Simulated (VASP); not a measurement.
# CClF₃: training a force field on the fly

CClF₃, molecule in box, 5 atoms in the cell. PBE, machine-learned force field trained on the fly; PAW potentials F, C, Cl (PBE set).

## Input

INCAR.step1:
```
ALGO = Fast
ANDERSEN_PROB = 0.1
EDIFF = 1E-5
ENCUT = 400
IBRION = 0
ISIF = 2
ISMEAR = 0
ISYM = 0
LCHARG = False
LREAL = False
LWAVE = False
MDALGO = 1
ML_CTIFOR = 1E-6
ML_ICRITERIA = 0
ML_LMLFF = True
ML_MODE = train
ML_NMDINT = 1
ML_WTSIF = 1E-10
NELM = 100
NELMIN = 4
NSW = 160
POTIM = 0.7
PREC = Normal
RANDOM_SEED = 980605 0 0
SIGMA = 0.05
TEBEG = 300
```

INCAR.step2:
```
ALGO = Fast
EDIFF = 1E-5
ENCUT = 400
IBRION = 0
ISIF = 2
ISMEAR = 0
ISYM = 0
LANGEVIN_GAMMA = 10 10 10
LCHARG = False
LREAL = False
LWAVE = False
MDALGO = 3
ML_CTIFOR = 0.02
ML_LMLFF = True
ML_MODE = train
ML_NMDINT = 2
ML_WTSIF = 1E-10
NELM = 100
NELMIN = 4
NSW = 2500
POTIM = 0.7
PREC = Normal
RANDOM_SEED = 200803 0 0
SIGMA = 0.05
TEBEG = 180
TEEND = 375
```

INCAR.step3:
```
ALGO = Fast
EDIFF = 1E-5
ENCUT = 400
ISMEAR = 0
ISYM = 0
LCHARG = False
LREAL = False
LWAVE = False
ML_LMLFF = True
ML_MODE = refit
ML_WTSIF = 1E-10
NELM = 100
NELMIN = 4
PREC = Normal
SIGMA = 0.05
```

INCAR.step4:
```
ENCUT = 400
IBRION = -1
ISMEAR = 0
ISYM = 0
LCHARG = False
LWAVE = False
ML_LMLFF = True
ML_MODE = run
NSW = 0
NWRITE = 2
PREC = Normal
SIGMA = 0.05
```

INCAR.step5:
```
ALGO = Fast
EDIFF = 1E-5
ENCUT = 400
ISMEAR = 0
ISYM = 0
LCHARG = False
LREAL = False
LWAVE = False
NELM = 100
NELMIN = 4
PREC = Normal
SIGMA = 0.05
```

INCAR.step6:
```
EDIFFG = -2E-4
ENCUT = 400
IBRION = 2
ISIF = 2
ISMEAR = 0
ISYM = 0
LCHARG = False
LWAVE = False
ML_LMLFF = True
ML_MODE = run
NSW = 300
NWRITE = 0
PREC = Normal
SIGMA = 0.05
```

INCAR.step9, as INCAR.step6 but for:
```
- EDIFFG = -2E-4
- IBRION = 2
- ISIF = 2
- NSW = 300
+ IBRION = 5
+ NFREE = 2
+ NSW = 1
+ POTIM = 0.01
```

KPOINTS:
```
k-points
0
Gamma
  1 1 1
```

POSCAR.step1:
```
CClF3
1.0
    8.5000000000      0.0000000000      0.0000000000
    0.0000000000      8.5000000000      0.0000000000
    0.0000000000      0.0000000000      8.5000000000
F C Cl
3 1 1
Direct
    0.5509000000      0.4749352900      0.6225941200
    0.3787470600      0.4168529500      0.4469235300
    0.6212529400      0.3551588300      0.4114647100
    0.5255000000      0.4629823600      0.4696529500
    0.5582647200      0.6448411700      0.3774058800
```

Commands (each step's output is kept before the next begins):
```
cat potpaw_PBE.64/F/POTCAR potpaw_PBE.64/C/POTCAR potpaw_PBE.64/Cl/POTCAR > POTCAR
cp INCAR.step1 INCAR
cp POSCAR.step1 POSCAR
mpirun -np 4 vasp_gam > vasp.out
cp ML_ABN ../ML_AB
cp CONTCAR POSCAR
cp ../ML_AB ML_AB
cp INCAR.step2 INCAR
mpirun -np 4 vasp_gam > vasp.out
cp ML_ABN ../ML_AB
cp CONTCAR POSCAR
cp ../ML_AB ML_AB
cp INCAR.step3 INCAR
mpirun -np 4 vasp_gam > vasp.out
cp ML_FFN ../ML_FF
cp ../ML_FF ML_FF
rm ML_AB
cp INCAR.step4 INCAR
mpirun -np 4 vasp_gam > vasp.out
cp INCAR.step5 INCAR
mpirun -np 4 vasp_gam > vasp.out
cp INCAR.step6 INCAR
cp POSCAR.step1 POSCAR
mpirun -np 4 vasp_gam > vasp.out
cp CONTCAR ../POSCAR.min
cp CONTCAR POSCAR
cp INCAR.step5 INCAR
mpirun -np 4 vasp_gam > vasp.out
cp INCAR.step4 INCAR
mpirun -np 4 vasp_gam > vasp.out
cp INCAR.step9 INCAR
mpirun -np 4 vasp_gam > vasp.out
# HESSEMAT: energy, positions and Cartesian Hessian from this step
cp HESSEMAT ../HESSEMAT
```

## Result

- Force error of the fit (eV/Å): 0.004
- Energy error of the fit (eV/atom): 0.0001
- DFT steps: 160

The training runs are MD at 180 to 375 K, 1.9 ps in all.

Between the last frame of the training run and the structure relaxed on the force field, the force field gives 0.084 eV and DFT 0.079 eV.

ML_LOGFILE.step1:
```
# STATUS This line describes the overall status of each step.
# STATUS
# STATUS nstep ..... MD time step or input structure counter
# STATUS state ..... One-word description of step action
# STATUS             - "accurate"  (1) : Errors are low, force field is used
# STATUS             - "threshold" (2) : Errors exceeded threshold, structure is sampled from ab initio
# STATUS             - "learning"  (3) : Stored configurations are used for training force field
# STATUS             - "critical"  (4) : Errors are high, ab initio sampling and learning is enforced
# STATUS             - "predict"   (5) : Force field is used in prediction mode only, no error checking
# STATUS             - "predfast"  (6) : Prediction mode only, no error checking, no error estimates
# STATUS             - "interval"  (7) : Errors exceeded threshold, but too close to last sampling (ML_NMDINT)
# STATUS is ........ Integer representation of above one-word description (integer in parenthesis)
# STATUS doabin .... Perform ab initio calculation (T/F)
# STATUS iff ....... Force field available (T/F, False after startup hints to possible convergence problems)
[... 34 lines left out ...]
BEEF                  157   3.93952199E-06   2.53525994E-03   1.28023302E-03   1.00000000E-06   6.69881056E-02   3.68679705E-02
BEEF                  158   3.78422349E-06   2.42816214E-03   1.23670105E-03   1.00000000E-06   6.61357796E-02   3.64219660E-02
BEEF                  159   3.75801635E-06   2.41944329E-03   1.23169593E-03   1.00000000E-06   6.66914208E-02   3.66386296E-02
BEEF                  160   3.69480599E-06   2.38108243E-03   1.20822391E-03   1.00000000E-06   6.56687560E-02   3.61166370E-02
ERR                   157   1.01216993E-04   8.73545896E-03   6.80088834E+00
ERR                   158   9.75129158E-05   8.65114230E-03   6.78422190E+00
ERR                   159   1.01831377E-04   8.75538911E-03   6.80349232E+00
ERR                   160   9.75721778E-05   8.66738935E-03   6.76478818E+00
```

ML_LOGFILE.step2:
```
# STATUS This line describes the overall status of each step.
# STATUS
# STATUS nstep ..... MD time step or input structure counter
# STATUS state ..... One-word description of step action
# STATUS             - "accurate"  (1) : Errors are low, force field is used
# STATUS             - "threshold" (2) : Errors exceeded threshold, structure is sampled from ab initio
# STATUS             - "learning"  (3) : Stored configurations are used for training force field
# STATUS             - "critical"  (4) : Errors are high, ab initio sampling and learning is enforced
# STATUS             - "predict"   (5) : Force field is used in prediction mode only, no error checking
# STATUS             - "predfast"  (6) : Prediction mode only, no error checking, no error estimates
# STATUS             - "interval"  (7) : Errors exceeded threshold, but too close to last sampling (ML_NMDINT)
# STATUS is ........ Integer representation of above one-word description (integer in parenthesis)
# STATUS doabin .... Perform ab initio calculation (T/F)
# STATUS iff ....... Force field available (T/F, False after startup hints to possible convergence problems)
[... 28 lines left out ...]
STATUS               2499  accurate  1      F      T      2499      2499
STATUS               2500  accurate  1      F      T      2500      2500
SPRSC                   0       160       160 F         48        48 C         20        20 Cl        20        20
BEEF                 2497   1.23598682E-05   6.76957108E-03   2.66699127E-03   2.00000000E-02   5.40659236E-02   3.53145455E-02
BEEF                 2498   1.18497886E-05   6.04900850E-03   2.42655544E-03   2.00000000E-02   5.41079557E-02   3.52633302E-02
BEEF                 2499   1.13670535E-05   5.20983712E-03   2.14995950E-03   2.00000000E-02   5.40916819E-02   3.51734056E-02
BEEF                 2500   1.10011828E-05   4.42386760E-03   1.89523267E-03   2.00000000E-02   5.41442071E-02   3.51471617E-02
ERR                     0   9.74557021E-05   8.67072783E-03   6.76447660E+00
```

ML_LOGFILE.step3:
```
# STATUS This line describes the overall status of each step.
# STATUS
# STATUS nstep ..... MD time step or input structure counter
# STATUS state ..... One-word description of step action
# STATUS             - "accurate"  (1) : Errors are low, force field is used
# STATUS             - "threshold" (2) : Errors exceeded threshold, structure is sampled from ab initio
# STATUS             - "learning"  (3) : Stored configurations are used for training force field
# STATUS             - "critical"  (4) : Errors are high, ab initio sampling and learning is enforced
# STATUS             - "predict"   (5) : Force field is used in prediction mode only, no error checking
# STATUS             - "predfast"  (6) : Prediction mode only, no error checking, no error estimates
# STATUS             - "interval"  (7) : Errors exceeded threshold, but too close to last sampling (ML_NMDINT)
# STATUS is ........ Integer representation of above one-word description (integer in parenthesis)
# STATUS doabin .... Perform ab initio calculation (T/F)
# STATUS iff ....... Force field available (T/F, False after startup hints to possible convergence problems)
[... 20 lines left out ...]
# BEEF bee_ave_stress ... Bayesian error estimate of stresses (average) (kB)
# BEEF              nstep       bee_energy    bee_max_force    bee_ave_force        threshold   bee_max_stress   bee_ave_stress
# BEEF                  2                3                4                5                6                7                8
# SPRSC This line shows the results of sparsification regarding the number
# SPRSC of reference structures and local reference configurations.
# SPRSC
STATUS                  0  learning  3      T      F         0         0
STATUS                  1  accurate  1      F      T         1         1
SPRSC                   0       160       160 F         48        48 C         20        20 Cl        20        20
ERR                     0   5.37689314E-05   4.15598265E-03   6.80077647E+00
```

VASP 6.6.1 took 122 s on 4 cores (Intel Xeon 6975P-C (Granite Rapids)), a shared host.
